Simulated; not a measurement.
The system is SnS.

```
Sn S
1.0
     3.66318    0.00000    0.00000
     0.00000    3.66318    0.00000
     0.00000    0.00000    3.66318
Sn S
1 1
Cartesian
  0.0000 0.0000 0.0000
  1.8316 1.8316 1.8316
```

The cell was built by a generator and needn't be a form met in nature.

| Quantity | Value |
| --- | --- |
| Program | unnamed code |
| Task | relaxation of cell and atoms |
| Functional | PBEsol0 |
| Potentials or basis | built-in PAW |
| Cutoff | 420 eV (not typed: the program's choice for these potentials) |
| k mesh | 4 × 4 × 4 |
| Occupations | fermi-dirac, width 0.05 eV |
| Spin | no spin polarisation |

At the start: volume 24.58 Å³/atom.

How do energy, volume and symmetry change on relaxing?

It ends after 5 steps and the volume is 21.25 Å³/atom (-13.6 %); space group Pm-3m (No. 221, to 0.05 Å).

The path:
```csv
step,energy change (eV),largest force (eV/Å),volume (Å³)
1,0.0000,0.0000,49.16
2,-0.1939,0.0000,42.31
3,-0.1940,0.0000,42.54
4,-0.1940,0.0000,42.49
5,-0.1926,0.0000,42.49
```

Final structure:
```
Sn S
1.0
     3.48953    0.00000    0.00000
     0.00000    3.48953    0.00000
     0.00000    0.00000    3.48953
Sn S
1 1
Direct
  0.00000 0.00000 0.00000
  0.50000 0.50000 0.50000
```

Caveat: the k mesh is coarse (spacing up to 0.43 Å⁻¹), so the values aren't converged, least of all with exact exchange; the plane-wave basis is chosen anew once the cell has moved, so the energies of steps on either side of that aren't comparable; the PAW data sets come from PBE, with cores solved anew for the run's functional, which leaves a small shift of forces and pressure.

Timing: a run of the PBEsol0 cell relaxation behind this (2 atoms in its input) took 25 s on 2 threads of AMD EPYC 9R45 (Zen 5), with a peak memory of 0.8 GiB. Launch command: `dft run input.yaml --threads 2 --pin off --max-ram 5632MiB --backend cpu --events-out ev --progress --plain --runs-dir out`. The host was shared with other jobs. The program was a development build.
